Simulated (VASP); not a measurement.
A run of VASP 6.6.1:

The input INCAR:

```
ALGO = Normal ; EDIFF = 1E-6
EDIFFG = -0.01 ; ENCUT = 600
GGA = PS ; IBRION = 2
ISIF = 3 ; ISMEAR = 0
LASPH = True ; LCHARG = False
LREAL = False ; LWAVE = False
NELM = 80 ; NSW = 90
PREC = Accurate ; SIGMA = 0.03
```

File KPOINTS:

```
k-points
0
Gamma
  10 10 10
```

The input POSCAR:

```
TiB
1.0
    1.5667808900     -4.1193502600      0.0000000000
    1.5667808900      4.1193502600      0.0000000000
    0.0000000000      0.0000000000      3.0431863100
Ti B
2 2
Direct
    0.8525000000      0.1475000000      0.7500000000
    0.1475000000      0.8525000000      0.2500000000
    0.5624300000      0.4375700000      0.7500000000
    0.4375700000      0.5624300000      0.2500000000
```

Potentials or basis: VASP PAW PBE potentials, release 64 (Ti_sv, B).

Command:

```console
$ cat potpaw_PBE.64/Ti_sv/POTCAR potpaw_PBE.64/B/POTCAR > POTCAR
$ mpirun -np 1 vasp_std > vasp.out
```

Hardware: 1 thread of Intel(R) Xeon(R) Platinum 8259CL CPU @ 2.50GHz (Skylake/Cascade Lake), on a shared host.

Question: How long does it take, and how much memory?

Answer: Wall time 12 min on 1 thread of Intel(R) Xeon(R) Platinum 8259CL CPU @ 2.50GHz (Skylake/Cascade Lake), on a shared host, peak memory 0.31 GiB. Counts: scf iterations 77, k points 186, ion steps 10.
